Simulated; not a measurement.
**Electron–phonon coupling and T_c of SrHg (computed with an electronic-structure code)**

Space group Pm-3m (No. 221), 2 atoms in the cell of the first input below: a = 3.914 Å, b = 3.914 Å, c = 3.914 Å, α = 90.00°, β = 90.00°, γ = 90.00°.

The cell was built from a prototype of a structure type listed for this compound, relaxed without spin–orbit coupling to zero pressure (pressure 0.0 GPa with this functional, without spin–orbit coupling). Functional: PBEsol.

Input:

```yaml
crystal:
  lattice:
    - [3.9138541792, 0.0, 0.0]
    - [0.0, 3.9138541792, 0.0]
    - [0.0, 0.0, 3.9138541792]
  atoms:
    - { symbol: Sr, position: [0.0, 0.0, 0.0] }
    - { symbol: Hg, position: [0.5, 0.5, 0.5] }
basis:
  ecutwfc: 420
  ecutrho_ratio: 4
kpoints:
  mp_grid: { grid: [10, 10, 10] }
hamiltonian:
  xc: pbesol
scf:
  occupations: { method: methfessel_paxton, width: 0.2 }
output: {}
phonons:
  supercell: [2, 2, 2]
  qpath:
    path:
      - [[0.0, 0.0, 0.0], [0.0, 0.5, 0.0], [0.5, 0.5, 0.0], [0.0, 0.0, 0.0], [0.5, 0.5, 0.5], [0.0, 0.5, 0.0]]
      - [[0.5, 0.5, 0.5], [0.5, 0.5, 0.0]]
    npoints: 6
  electrical_resistivity: { mesh: [20, 20, 20], temperatures: [50, 100, 200, 300, 500] }
  superconductivity: { mesh: [20, 20, 20], eliashberg_equations: false }
```

```bash
dft run input.yaml --threads 8 --pin off --max-ram 15360MiB --backend cpu --events-out ev --progress --plain --runs-dir out
```

Time: 51 s on 8 threads of AMD EPYC 7R43 64-Core Processor (Zen 3), on a shared host, peak memory 3.3 GiB.

On the finest mesh λ = 0.3583, ω_log = 6.811 meV, N(E_F) = 0.606 states per eV, spin and cell. λ by mesh: 20×20×20 0.358, 10×10×10 0.360, 5×5×5 0.274.

Q: What T_c does McMillan's formula in the Allen–Dynes form give for μ* = 0.10?

A: T_c = (ω_log/1.2) exp[−1.04(1+λ)/(λ − μ*(1+0.62λ))] = (79.04 K/1.2) × exp(−1.4126/0.2361) = 0.17 K. By mesh, finest first, the same formula gives 0.17, 0.17, 0.01 K.

```
  μ*  McMillan (K)  Allen–Dynes with strong-coupling factors (K)
0.08          0.29                                          0.30
0.10          0.17                                          0.17
0.12          0.08                                          0.08
0.13          0.06                                          0.06
0.14          0.03                                          0.04
0.16          0.01                                          0.01
0.20          0.00                                          0.00
```

Caveats: no spin-orbit coupling, which matters for these elements; small supercell, couplings not converged in it; with so small a supercell and a typed μ*, T_c can miss a measured one by a factor of two or more.
